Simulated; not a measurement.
All numbers below come from DFT PBE, scalar-relativistic, plane waves, PAW. Settings: cutoff 420 eV, Γ-centred meshes spaced at most about 0.3 Å⁻¹ (2π included), Gaussian smearing. No spin polarisation.

These are static total energies at zero pressure.

Two forms of Sc₃Al₂N₅ were relaxed alike.

A.

Space group I4/mmm (No. 139). a = 3.118 Å, b = 3.118 Å, c = 21.436 Å, α = 90.00°, β = 90.00°, γ = 90.00°
| atom | site | symmetry | x | y | z |
| --- | --- | --- | --- | --- | --- |
| Sc | 4e | 4mm | 0.5000 | 0.5000 | 0.3930 |
| Sc | 2b | 4/mmm | 0.5000 | 0.5000 | 0.0000 |
| Al | 4e | 4mm | 0.5000 | 0.5000 | 0.2035 |
| N | 2a | 4/mmm | 0.0000 | 0.0000 | 0.0000 |
| N | 4e | 4mm | 0.5000 | 0.5000 | 0.1076 |
| N | 4e | 4mm | 0.0000 | 0.0000 | 0.2064 |

B.

Space group I4/mmm (No. 139). a = 3.100 Å, b = 3.100 Å, c = 21.747 Å, α = 90.00°, β = 90.00°, γ = 90.00°
| atom | site | symmetry | x | y | z |
| --- | --- | --- | --- | --- | --- |
| Sc | 4e | 4mm | 0.0000 | 0.0000 | 0.1970 |
| Sc | 2a | 4/mmm | 0.0000 | 0.0000 | 0.0000 |
| Al | 4e | 4mm | 0.5000 | 0.5000 | 0.0987 |
| N | 4e | 4mm | 0.5000 | 0.5000 | 0.1952 |
| N | 4e | 4mm | 0.5000 | 0.5000 | 0.4011 |
| N | 2b | 4/mmm | 0.5000 | 0.5000 | 0.0000 |

Question: Which placement of the atoms is lower in energy, and by how much?

Answer: A is lower, by 61 meV/atom. The two share one framework of sites and differ in which element sits where. A has Sc and Al ordered on rock salt sites, space group I4/mmm (No. 139), 10.4 Å³/atom and a gap of 0.15 eV on its mesh; B has Sc and Al ordered on rock salt sites, space group I4/mmm (No. 139), 10.4 Å³/atom and a gap of 0.35 eV. Counting N atoms around Al and Sc (those within 1.25 times the shortest such distance or 1.15 times the sum of covalent radii, 1.27 where that leaves under three), A and B both have Sc 6, Al 6. Both come from invented guesses. The lowest form computed isn't among them: it has Sc and Al ordered on rock salt sites, space group R-3m (No. 166), 10.3 Å³/atom and lies 8 meV/atom below the best shown.

Kohn–Sham gaps at this level usually fall short of measured ones. Cells relaxed within their symmetry can be saddle points.
